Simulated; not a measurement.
**Gaps and volumes of ordered Al(P,Sb) (zincblende)**

Small ordered supercells, each relaxed with r2SCAN; x is the share of Sb. They stand for particular orderings, not for the random alloy. Computed values alone, no measurements; non-magnetic cells, some hypothetical.

- Al₄SbP₃ (I-42m, 8 atoms): the symmetry is I-42m (No. 121, tetragonal); a = 5.652 Å, c = 11.264 Å in the conventional setting, 22.49 Å³ an atom. P is surrounded by 4 Al at 2.41 Å; Al is surrounded by 3 P at 2.37–2.41 Å and 1 Sb at 2.61 Å; P is surrounded by 4 Al at 2.37 Å; Sb is surrounded by 4 Al at 2.61 Å.
- Al₃SbP₂ (P3m1, 6 atoms): space group P3m1 (No. 156), trigonal; conventional cell a = 4.032 Å, c = 9.920 Å, 23.28 Å³ an atom. P has 4 Al at 2.37–2.44 Å; P has 4 Al at 2.38–2.44 Å; Sb has 4 Al at 2.57–2.65 Å; Al has 4 P at 2.38–2.44 Å; Al has 3 P at 2.44 Å and 1 Sb at 2.65 Å; Al has 1 P at 2.37 Å and 3 Sb at 2.57 Å.
- Al₂SbP (P-4m2, 4 atoms): it is tetragonal, P-4m2 (No. 115); conventional cell a = 4.114 Å, c = 5.833 Å, 24.68 Å³ an atom. P is surrounded by 4 Al at 2.43 Å; Al is surrounded by 2 P at 2.43 Å and 2 Sb at 2.62 Å; Sb is surrounded by 4 Al at 2.62 Å.
- Al₃Sb₂P (P3m1, 6 atoms): it is trigonal, P3m1 (No. 156); a = 4.203 Å, c = 10.319 Å in the conventional setting, 26.31 Å³ an atom. P has 4 Al at 2.38–2.52 Å; Sb has 4 Al at 2.61–2.66 Å; Sb has 4 Al at 2.62–2.66 Å; Al has 3 P at 2.52 Å and 1 Sb at 2.66 Å; Al has 4 Sb at 2.61–2.66 Å; Al has 1 P at 2.38 Å and 3 Sb at 2.62 Å.
- Al₄Sb₃P (P-4m2, 8 atoms): space group P-4m2 (No. 115), tetragonal; a = 4.244 Å, c = 11.982 Å in the conventional setting, 26.98 Å³ an atom. P has 4 Al at 2.46 Å; Al has 2 P at 2.46 Å and 2 Sb at 2.64 Å; Sb has 4 Al at 2.64 Å; Al has 4 Sb at 2.64–2.65 Å; Sb has 4 Al at 2.65 Å.
- Al₄Sb₃P (Pmm2, 8 atoms): the symmetry is Pmm2 (No. 25, orthorhombic); conventional cell a = 4.241 Å, b = 8.498 Å, c = 5.983 Å, 26.95 Å³ an atom. P is surrounded by 4 Al at 2.40–2.47 Å; Al is surrounded by 2 P at 2.47 Å and 2 Sb at 2.65 Å; Sb is surrounded by 4 Al at 2.64–2.65 Å; Al is surrounded by 1 P at 2.40 Å and 3 Sb at 2.65–2.70 Å; Sb is surrounded by 4 Al at 2.65–2.70 Å; Al is surrounded by 4 Sb at 2.64–2.65 Å.

d is direct, i indirect.
```json
{"cell": "Al4SbP3 (I-42m, 8 atoms)", "x": "0.250", "volume (Å³/atom)": "22.49", "gap, PBE (eV)": "1.12 i (Γ → M)", "gap, r2SCAN (eV)": "1.42 i (Γ → M)", "gap, HSE06 (eV)": "1.74 i (Γ → M)"}
{"cell": "Al3SbP2 (P3m1, 6 atoms)", "x": "0.333", "volume (Å³/atom)": "23.28", "gap, PBE (eV)": "0.35 i (Γ → M)", "gap, r2SCAN (eV)": "0.59 i (Γ → M)", "gap, HSE06 (eV)": "0.88 i (Γ → M)"}
{"cell": "Al2SbP (P-4m2, 4 atoms)", "x": "0.500", "volume (Å³/atom)": "24.68", "gap, PBE (eV)": "0.66 d (Γ)", "gap, r2SCAN (eV)": "0.97 i (Γ → M)", "gap, HSE06 (eV)": "1.26 d (Γ)"}
{"cell": "Al3Sb2P (P3m1, 6 atoms)", "x": "0.667", "volume (Å³/atom)": "26.31", "gap, PBE (eV)": "0.36 d (Γ)", "gap, r2SCAN (eV)": "0.76 d (Γ)", "gap, HSE06 (eV)": "0.99 d (Γ)"}
{"cell": "Al4Sb3P (P-4m2, 8 atoms)", "x": "0.750", "volume (Å³/atom)": "26.98", "gap, PBE (eV)": "0.84 d (Γ)", "gap, r2SCAN (eV)": "1.15 d (Γ)", "gap, HSE06 (eV)": "1.43 d (Γ)"}
{"cell": "Al4Sb3P (Pmm2, 8 atoms)", "x": "0.750", "volume (Å³/atom)": "26.95", "gap, PBE (eV)": "0.66 i (Y → Γ)", "gap, r2SCAN (eV)": "0.96 i (Y → Γ)", "gap, HSE06 (eV)": "1.24 i (Y → Γ)"}
```

Question: Which of the orderings at x = 0.750 has the lowest r2SCAN energy?

Answer: Al₄Sb₃P (Pmm2, 8 atoms); above it Al₄Sb₃P (P-4m2, 8 atoms) by 12 meV an atom.

No spin-orbit coupling is included; it can move band edges with weight on the heavy atoms by tenths of an eV.

The meshes of the hybrids are coarse, so their gaps aren't converged to the digits shown.

Wall-clock times with 4 to 8 atoms in the input: PBE band structure (6 runs), 2.2 to 18 s each; r2SCAN single point (6 runs), 3.6 to 18 s each; PBE relaxation (6 runs), 6.9 to 53 s each; r2SCAN relaxation (6 runs), 11 to 81 s each; HSE06 single point (6 runs), 34 s to 2.5 min each. They ran on 2 to 4 threads of Arm Neoverse V2 (where recorded). Launch command of the longest: `dft run input.yaml --threads 4 --pin off --max-ram 6451MiB --backend cpu --events-out ev --progress --plain --runs-dir out`. This isn't a like-for-like benchmark. Some hosts were shared, so the times are rough. The program was a development build.
